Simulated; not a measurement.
# linear V chain, moments started antiparallel: one chain at several levels of theory

Wanted: the relaxed geometry and the open channels of the linear V chain, moments started antiparallel, by several methods.

Method: DFT PBE, plane waves, PAW; relaxation of a chain's period, in the first sound run; inputs show where later runs differ.

Most raw output is cut from this account.

### 1. Starting point

The cell holds 2 atoms: 2 V. Cell: a = 7.500 Å, b = 7.500 Å, c = 5.814 Å, α = 90.0°, β = 90.0°, γ = 90.0°. Vacuum lies along a and b. The structure's axis is c.

### 2. Relaxation of atoms and period, level PBE, cutoff 420 eV

Band widths follow the bond lengths, so the chain is relaxed first. The atoms and the third cell vector are free; the box across stays fixed as vacuum. Moments are seeded so that a magnetic state can form if it lies lower. A Fermi-Dirac smearing is set since the result may be a metal. The pressure printed is a third of the stress's trace over the whole box, vacuum included; only the stress along the axis is relaxed.

The input, input.yaml:

```yaml
crystal:
  lattice:
    - [7.5, 0.0, 0.0]
    - [0.0, 7.5, 0.0]
    - [0.0, 0.0, 5.814]
  atoms:
    - { symbol: V, position: [0.5, 0.5, 0.0], spin: 3.0 }
    - { symbol: V, position: [0.5, 0.5, 0.5], spin: -3.0 }
magnetization:
  spin_polarized: true
kpoints:
  mp_grid: { grid: [1, 1, 14] }
scf:
  occupations: { method: fermi_dirac, width: 0.05 }
hamiltonian:
  xc: pbe
relax:
  cell: { fix: [a, b, alpha, beta, gamma] }
  max_steps: 60
```

Run with:

```console
$ dft run input.yaml --threads 4 --pin off --max-ram 8192MiB --backend cpu --events-out ev --progress --plain --runs-dir out
```

Elapsed: 9.5 s, on 4 threads of Arm Neoverse V2, shared host; peak memory 0.6 GiB; 34 s of CPU time.

Relaxation path:

```csv
step,energy less that of the first step (eV),largest force component (eV/Å),pressure (GPa),volume (Å³)
1,0.0000,0.0000,-0.83,327.04
2,-0.1429,0.0000,-0.82,315.08
3,-0.3266,0.0000,-0.79,299.14
4,-0.4947,0.0000,-0.72,283.19
5,-0.6314,0.0000,-0.58,266.84
6,-0.7018,0.0000,-0.27,250.49
7,-0.7027,0.0000,-0.23,248.79
8*,-0.7007,0.0000,-0.23,248.79
```

Relaxation steps marked * repeat the geometry before them on a plane-wave basis chosen anew for their cell, so energy and pressure can jump there.

Forces are held to the 16 operations that the run works with; a distortion that breaks them can't arise in this run.

```csv
cell as run,before,after,change
c (Å),5.814,4.423,-23.9 %
```

Final coordinates:

```
V
1.0
     7.50000    0.00000    0.00000
     0.00000    7.50000    0.00000
     0.00000    0.00000    4.42287
V
2
Direct
  0.50000 0.50000 0.00000
  0.50000 0.50000 0.50000
```

Numbers from this step:

| Quantity | Value |
| --- | --- |
| energy at zero smearing | -5817.1073 eV |
| absolute moment | 4.773 μB |
| cell length along the wire | 4.423 Å |

Site moment by atom:

```csv
atom,site moment (μB)
V1,1.74
V2,-1.74
```

The cell's length comes to 4.423 Å with an absolute moment of 4.77 μB a cell. That is -24 % against the start, more than a small adjustment.

### 3. The perfect wire, level PBE, cutoff 420 eV

This step: DFT PBE, plane waves, PAW; channels and complex bands of a perfect chain.

At the relaxed period the Bloch states of the perfect chain are found at each energy: those that move forward count the open channels, and those that decay describe how a disturbance dies away inside the wire itself. An energy step of 0.035 eV is under the 0.039 eV that the program asks for its thermal average at 300 K.

The input, input.yaml:

```yaml
crystal:
  lattice:
    - [7.5, 0.0, 0.0]
    - [0.0, 7.5, 0.0]
    - [0.0, 0.0, 4.4228682948]
  atoms:
    - { symbol: V, position: [0.5, 0.5, 0.0], spin: 1.74 }
    - { symbol: V, position: [0.5, 0.5, 0.5], spin: -1.74 }
magnetization:
  spin_polarized: true
kpoints:
  mp_grid: { grid: [1, 1, 19] }
  band_path: { path: ["Γ", Z], npoints: 60 }
scf:
  occupations: { method: fermi_dirac, width: 0.05 }
hamiltonian:
  xc: pbe
output:
  transmission:
    e_range: [-2, 2]
    de: 0.035
    kmesh: [1, 1]
    reduced_basis: true
    leads: [[0, 0]]
  dos: { projected: true, e_range: [-6, 4] }
  write_potential: true
  write_density: true
  volumetric_format: npy
  elf: true
```

Elapsed: 87 s, on 4 threads; peak memory 0.65 GiB; 5.4 min of CPU time.

This step gave:

```
energy at zero smearing                                   : -5817.1296 eV
absolute moment                                           : 4.718 μB
channels at the energy nearest the Fermi level, spin up   : 1
channels at the energy nearest the Fermi level, spin down : 1
conductance of the lead as this run defines it            : 1.415 G₀
band gap                                                  : 0 eV
```

The open channels of the lead by energy, zero at the Fermi level:

```csv
energy (eV),spin up,spin down
-2.000,1,1
-1.790,1,1
-1.615,1,1
-1.405,3,3
-1.195,4,4
-0.985,4,4
-0.810,4,4
-0.600,5,5
-0.390,1,1
-0.215,1,1
-0.005,1,1
0.205,2,2
0.415,0,0
0.590,1,1
0.800,3,3
1.010,3,3
1.185,3,3
1.395,4,4
1.605,2,2
1.815,2,2
```

Spin up; the slowest values at each energy, most degenerate partners merged, listed up to 1.5 1/Å. The Im kz of the slowest decaying states by energy, zero at the Fermi level:

```csv
energy (eV),decay 1 (Å⁻¹),decay 2 (Å⁻¹),decay 3 (Å⁻¹),decay 4 (Å⁻¹)
-2.000,0.360,0.461,0.884,1.00
-1.790,0.263,0.391,0.829,0.962
-1.615,0.130,0.321,0.777,0.925
-1.405,0.207,0.706,0.877,1.04
-1.195,0.620,0.824,1.01,1.14
-0.985,0.507,0.764,0.978,1.11
-0.810,0.365,0.708,0.953,1.09
-0.600,0.628,0.921,1.07,1.24
-0.390,0.0386,0.108,0.137,0.527
-0.215,0.0763,0.146,0.329,0.411
-0.005,0.0929,0.109,0.162,0.413
0.205,0.0965,0.157,0.451,0.784
0.415,0.00837,0.101,0.128,0.263
0.590,0.0663,0.111,0.355,0.460
0.800,0.117,0.404,0.442,0.657
1.010,0.116,0.382,0.437,0.601
1.185,0.110,0.309,0.437,0.545
1.395,0.0942,0.421,0.451,0.768
1.605,0.0641,0.295,0.383,0.729
1.815,0.295,0.309,0.342,0.688
```

Spin down; the slowest values at each energy, most degenerate partners merged, listed up to 1.5 1/Å. The Im kz of the slowest decaying states by energy, zero at the Fermi level:

```csv
energy (eV),decay 1 (Å⁻¹),decay 2 (Å⁻¹),decay 3 (Å⁻¹),decay 4 (Å⁻¹)
-2.000,0.360,0.461,0.884,1.00
-1.790,0.263,0.391,0.829,0.962
-1.615,0.130,0.321,0.777,0.925
-1.405,0.207,0.706,0.877,1.04
-1.195,0.620,0.824,1.01,1.14
-0.985,0.507,0.764,0.978,1.11
-0.810,0.365,0.708,0.953,1.09
-0.600,0.628,0.921,1.07,1.24
-0.390,0.0386,0.108,0.137,0.527
-0.215,0.0763,0.146,0.329,0.411
-0.005,0.0929,0.110,0.162,0.413
0.205,0.0965,0.157,0.451,0.784
0.415,0.00837,0.101,0.128,0.263
0.590,0.0663,0.111,0.355,0.461
0.800,0.117,0.404,0.442,0.657
1.010,0.116,0.382,0.437,0.601
1.185,0.110,0.309,0.437,0.545
1.395,0.0942,0.421,0.451,0.768
1.605,0.0641,0.295,0.383,0.729
1.815,0.294,0.309,0.342,0.688
```

Electronic bands along the path, in eV, zero at the Fermi level:

```csv
point,up 12,up 13,up 14,up 15,down 12,down 13,down 14,down 15
Γ,-1.25,-0.66,0.01,1.50,-1.25,-0.66,0.01,1.50
halfway,-0.81,-0.54,0.13,1.27,-0.81,-0.54,0.13,1.27
Z,-0.42,0.28,0.31,0.42,-0.42,0.28,0.32,0.42
```

Spin density in the ca plane at fractional y = 0.500, with atoms of V within 0.2 Å of it.

Values in e/Å³, 23 rows by 14 columns, each cell a mean:
```
 0.0  0.0  0.0  0.0  0.0  0.0  0.0  0.0  0.0  0.0  0.0  0.0  0.0  0.0
 0.0  0.0  0.0  0.0  0.0  0.0  0.0  0.0  0.0  0.0  0.0  0.0  0.0  0.0
 0.0  0.0  0.0  0.0  0.0  0.0  0.0  0.0  0.0  0.0  0.0  0.0  0.0  0.0
 0.0  0.0  0.0  0.0  0.0  0.0  0.0  0.0  0.0  0.0  0.0  0.0  0.0  0.0
 0.0  0.0  0.0  0.0  0.0  0.0  0.0  0.0  0.0  0.0  0.0  0.0  0.0  0.0
 0.0  0.0  0.0  0.0  0.0  0.0  0.0  0.0  0.0  0.0  0.0  0.0  0.0  0.0
 0.0  0.0  0.0  0.0  0.0  0.0  0.0  0.0  0.0  0.0  0.0  0.0  0.0  0.0
 0.1  0.1  0.0  0.0  0.0  0.0 -0.1 -0.1 -0.1  0.0  0.0  0.0  0.0  0.1
 0.2  0.2  0.1  0.0  0.0 -0.1 -0.2 -0.2 -0.2 -0.1  0.0  0.0  0.1  0.2
 0.7  0.5  0.2  0.0 -0.1 -0.3 -0.6 -0.7 -0.5 -0.2  0.0  0.1  0.3  0.6
 1.8  1.0  0.3  0.0 -0.1 -0.5 -1.4 -1.8 -1.0 -0.3  0.0  0.1  0.5  1.3
 2.2  1.2  0.3  0.0 -0.1 -0.5 -1.7 -2.2 -1.2 -0.3  0.0  0.1  0.6  1.6
 1.1  0.7  0.2  0.0 -0.1 -0.4 -0.9 -1.1 -0.7 -0.2  0.0  0.1  0.4  0.9
 0.4  0.3  0.1  0.0 -0.1 -0.2 -0.3 -0.4 -0.3 -0.1  0.0  0.1  0.2  0.3
 0.1  0.1  0.0  0.0  0.0 -0.1 -0.1 -0.1 -0.1  0.0  0.0  0.0  0.1  0.1
 0.0  0.0  0.0  0.0  0.0  0.0  0.0  0.0  0.0  0.0  0.0  0.0  0.0  0.0
 0.0  0.0  0.0  0.0  0.0  0.0  0.0  0.0  0.0  0.0  0.0  0.0  0.0  0.0
 0.0  0.0  0.0  0.0  0.0  0.0  0.0  0.0  0.0  0.0  0.0  0.0  0.0  0.0
 0.0  0.0  0.0  0.0  0.0  0.0  0.0  0.0  0.0  0.0  0.0  0.0  0.0  0.0
 0.0  0.0  0.0  0.0  0.0  0.0  0.0  0.0  0.0  0.0  0.0  0.0  0.0  0.0
 0.0  0.0  0.0  0.0  0.0  0.0  0.0  0.0  0.0  0.0  0.0  0.0  0.0  0.0
 0.0  0.0  0.0  0.0  0.0  0.0  0.0  0.0  0.0  0.0  0.0  0.0  0.0  0.0
 0.0  0.0  0.0  0.0  0.0  0.0  0.0  0.0  0.0  0.0  0.0  0.0  0.0  0.0
```
Columns run along c (4.4 Å), rows up along a (7.5 Å). Atoms in or near the plane, at fractional coordinates: V at (0.00, 0.50), V at (0.50, 0.50).

ELF in the ca plane at fractional y = 0.500, with atoms of V within 0.2 Å of it. It is the smooth field of the valence electrons, not physical close to the nuclei.

Ten even steps from '_' (0.04) to '@' (0.74), each cell a mean:
```
____________________________
____________________________
............................
::::::----::::::::::----::::
::--==++==--::::--==++==--::
::--++****==--::--++****==--
::::++##**==::::::++****==::
....--**++::......--**++::..
==--::==--::--==--::==--::--
@@##==----++%%@@##==----++%%
@@@@++::--##@@@@@@++::--##@@
@@@@**::--%%@@@@@@**::--%%@@
@@%%==::--**@@@@%%==::--**@@
**==--------++**==--------++
....--++==::......--++==::..
..::==****--::..::==****--::
::--++****==::::--++****==--
::--==++++==--::--==++++==--
::::--==----::::::--------::
....::::::........::::::....
____________________________
____________________________
____________________________
```
Columns run along c (4.4 Å), rows up along a (7.5 Å). Atoms in or near the plane, at fractional coordinates: V at (0.00, 0.50), V at (0.50, 0.50).

Valence density in the ca plane at fractional y = 0.500, with atoms of V within 0.2 Å of it. It is the smooth field of the valence electrons, not physical close to the nuclei.

Ten steps, logarithmic in the rise over the least value, from '_' (0 e/Å³) to '@' (15 e/Å³), each cell a mean:
```
____________________________
____________________________
____________________________
____________________________
____________________________
____________________________
____________________________
............................
----::....::------::....::--
##**==::--++####**==::--++##
@@%%++--==**@@@@%%++--==##@@
@@%%**--==##@@@@%%**--==##@@
%%##==----++%%%%##==----**%%
++==--::::--++++==--::::--++
............................
____________________________
____________________________
____________________________
____________________________
____________________________
____________________________
____________________________
____________________________
```
Columns run along c (4.4 Å), rows up along a (7.5 Å). Atoms in or near the plane, at fractional coordinates: V at (0.00, 0.50), V at (0.50, 0.50).

By hand: the program gives 1.9497 × 10^14 S/m² over the cell's cross-section of 56.25 Å² = 5.625 × 10^-19 m², so one cell conducts 1.097 × 10^-4 S. Divided by G0 = 2e²/h = 7.748 × 10^-5 S this is 1.42 G0, a resistance of 9.12 kΩ.

At the computed energy nearest the Fermi level there are 1 spin-up and 1 spin-down channels, and the thermal average gives 1.42 G₀.

### 4. The relaxed wire, cutoff 500 eV

This step: DFT r2SCAN, plane waves, PAW; relaxation of a chain's period.

The relaxation is repeated under another functional. r2SCAN also reads the kinetic-energy density; it often gives larger moments and wider gaps than PBE, at a higher cost. Against the first PBE run of this kind, the cutoff is 500 eV against 420.

input.yaml, the sections that differ from step 3:

```yaml
crystal:
  lattice:
    - [7.5, 0.0, 0.0]
    - [0.0, 7.5, 0.0]
    - [0.0, 0.0, 5.814]
  atoms:
    - { symbol: V, position: [0.5, 0.5, 0.0], spin: 3.0 }
    - { symbol: V, position: [0.5, 0.5, 0.5], spin: -3.0 }
kpoints:
  mp_grid: { grid: [1, 1, 14] }
hamiltonian:
  xc: r2scan
relax:
  cell: { fix: [a, b, alpha, beta, gamma] }
  max_steps: 60
# magnetization, scf: as in step 3
# output: removed
```

It took 50 s on 4 threads; peak memory 1.3 GiB; 3.2 min of CPU time.

Step by step:

```csv
step,energy less that of the first step (eV),largest force component (eV/Å),pressure (GPa),volume (Å³)
1,0.0000,0.0000,-0.66,327.04
2,-0.0679,0.0000,-0.62,318.69
3,-0.1805,0.0000,-0.55,302.75
4,-0.2642,0.0000,-0.43,286.81
5,-0.2933,0.0000,-0.19,270.86
6,-0.2942,0.0000,-0.23,273.08
7*,-0.2923,0.0000,-0.24,273.08
```

Relaxation steps marked * repeat the geometry before them on a plane-wave basis chosen anew for their cell, so energy and pressure can jump there.

The run keeps the 16 symmetry operations that it works with, so distortions that break them were not tested.

```csv
cell as run,before,after,change
c (Å),5.814,4.855,-16.5 %
```

Final coordinates:

```
V
1.0
     7.50000    0.00000    0.00000
     0.00000    7.50000    0.00000
     0.00000    0.00000    4.85483
V
2
Direct
  0.50000 0.50000 0.00000
  0.50000 0.50000 0.50000
```

The cell's length comes to 4.855 Å, +9.8 % against the first run, with an absolute moment of 6.54 μB a cell. That is -16 % against the start, more than a small adjustment.

The cell shrank by 16.5 % in its periodic edges.

### 5. Bands of the perfect wire, level r2SCAN, cutoff 500 eV

This step: DFT r2SCAN, plane waves, PAW; channels and complex bands of a perfect chain.

The channels are counted again under r2SCAN, at the period that it gave. Its window is narrower, to save time.

The input, input.yaml:

```yaml
crystal:
  lattice:
    - [7.5, 0.0, 0.0]
    - [0.0, 7.5, 0.0]
    - [0.0, 0.0, 4.8548274679]
  atoms:
    - { symbol: V, position: [0.5, 0.5, 0.0], spin: 2.53 }
    - { symbol: V, position: [0.5, 0.5, 0.5], spin: -2.53 }
magnetization:
  spin_polarized: true
kpoints:
  mp_grid: { grid: [1, 1, 17] }
  band_path: { path: ["Γ", Z], npoints: 60 }
scf:
  occupations: { method: fermi_dirac, width: 0.05 }
hamiltonian:
  xc: r2scan
output:
  transmission:
    e_range: [-0.7, 0.7]
    de: 0.035
    kmesh: [1, 1]
    reduced_basis: true
    leads: [[0, 0]]
  dos: { projected: true, e_range: [-6, 4] }
```

It took 4.3 min on 4 threads; peak memory 1.2 GiB; 15 min of CPU time.

At the computed energy nearest the Fermi level there are 0 spin-up and 0 spin-down channels, and the thermal average gives 0.328 G₀; the gap is 0.08 eV.

### 6. The relaxed wire

This step: DFT PBEsol, plane waves, PAW; relaxation of a chain's period.

The relaxation is repeated under another functional. PBEsol weakens PBE's gradient terms and usually lands between LDA and PBE.

input.yaml, the sections that differ from step 5:

```yaml
crystal:
  lattice:
    - [7.5, 0.0, 0.0]
    - [0.0, 7.5, 0.0]
    - [0.0, 0.0, 5.814]
  atoms:
    - { symbol: V, position: [0.5, 0.5, 0.0], spin: 3.0 }
    - { symbol: V, position: [0.5, 0.5, 0.5], spin: -3.0 }
kpoints:
  mp_grid: { grid: [1, 1, 14] }
hamiltonian:
  xc: pbesol
relax:
  cell: { fix: [a, b, alpha, beta, gamma] }
  max_steps: 60
# magnetization, scf: as in step 5
# output: removed
```

Run time: 15 s. Hardware: 4 threads; peak memory 0.61 GiB; 54 s of CPU time.

The steps of the relaxation:

```csv
step,energy less that of the first step (eV),largest force component (eV/Å),pressure (GPa),volume (Å³)
1,0.0000,0.0000,-0.91,327.04
2,-0.1918,0.0000,-0.93,313.31
3,-0.4180,0.0000,-0.95,297.37
4,-0.6415,0.0000,-0.93,281.43
5,-0.8498,0.0000,-0.85,265.48
6,-1.0107,0.0000,-0.59,249.13
7,-1.0678,0.0000,-0.48,238.48
8,-1.0785,0.0000,0.26,222.54
9,-1.0989,0.0000,-0.41,232.77
10,-1.1052,0.0000,-0.10,227.46
11,-1.1066,0.0000,-0.22,229.26
12*,-1.1050,0.0000,-0.22,229.26
```

Relaxation steps marked * repeat the geometry before them on a plane-wave basis chosen anew for their cell, so energy and pressure can jump there.

The run keeps the 16 symmetry operations that it works with, so distortions that break them were not tested.

```csv
cell as run,before,after,change
c (Å),5.814,4.076,-29.9 %
```

The relaxed structure:

```xyz
2
Lattice="7.5000 0.0000 0.0000 0.0000 7.5000 0.0000 0.0000 0.0000 4.0758" Properties=species:S:1:pos:R:3
V     3.7500    3.7500    0.0000
V     3.7500    3.7500    2.0379
```

The cell's length comes to 4.076 Å, -7.8 % against the first run, with an absolute moment of 3.06 μB a cell. That is -30 % against the start, more than a small adjustment.

The cell shrank by 29.9 % in its periodic edges.

### 7. The perfect wire, level PBEsol, cutoff 420 eV

This step: DFT PBEsol, plane waves, PAW; channels and complex bands of a perfect chain.

The channels are counted again under PBEsol, at the period that it gave.

The input, input.yaml:

```yaml
crystal:
  lattice:
    - [7.5, 0.0, 0.0]
    - [0.0, 7.5, 0.0]
    - [0.0, 0.0, 4.0757707336]
  atoms:
    - { symbol: V, position: [0.5, 0.5, 0.0], spin: 1.06 }
    - { symbol: V, position: [0.5, 0.5, 0.5], spin: -1.06 }
magnetization:
  spin_polarized: true
kpoints:
  mp_grid: { grid: [1, 1, 20] }
  band_path: { path: ["Γ", Z], npoints: 60 }
scf:
  occupations: { method: fermi_dirac, width: 0.05 }
hamiltonian:
  xc: pbesol
output:
  transmission:
    e_range: [-2, 2]
    de: 0.035
    kmesh: [1, 1]
    reduced_basis: true
    leads: [[0, 0]]
  dos: { projected: true, e_range: [-6, 4] }
```

The job ended after 37 s (4 threads; peak memory 0.62 GiB).

Table of open channels of the lead by energy, zero at the Fermi level:

```csv
energy (eV),spin up,spin down
-2.00,3,3
-1.90,3,3
-1.79,3,3
-1.69,3,3
-1.58,4,4
-1.48,4,4
-1.37,4,4
-1.23,4,4
-1.12,4,4
-1.02,4,4
-0.92,4,4
-0.81,4,4
-0.70,4,4
-0.60,4,4
-0.49,4,4
-0.39,2,2
-0.28,4,4
-0.18,4,4
-0.07,3,3
-0.01,3,3
0.07,3,3
0.17,3,3
0.28,1,1
0.38,3,3
0.48,3,3
0.59,3,3
0.69,4,4
0.80,2,2
0.91,2,2
1.01,4,4
1.11,4,4
1.22,4,4
1.36,3,3
1.47,3,3
1.57,5,5
1.68,3,3
1.78,3,3
1.89,3,3
1.99,3,3
```

At the computed energy nearest the Fermi level there are 3 spin-up and 3 spin-down channels, and the thermal average gives 3.02 G₀.

[end of part 1 of 2]

[Logs are printed without paths, hosts, clocks, repeated set-up lines and the standing remarks that a program may print on its own settings, such as how far it seeks lower states.]

[Hosts, paths, dates, database ids (printed as entryN), source tags and the programs' standing remarks are cut or masked in the printed files.]
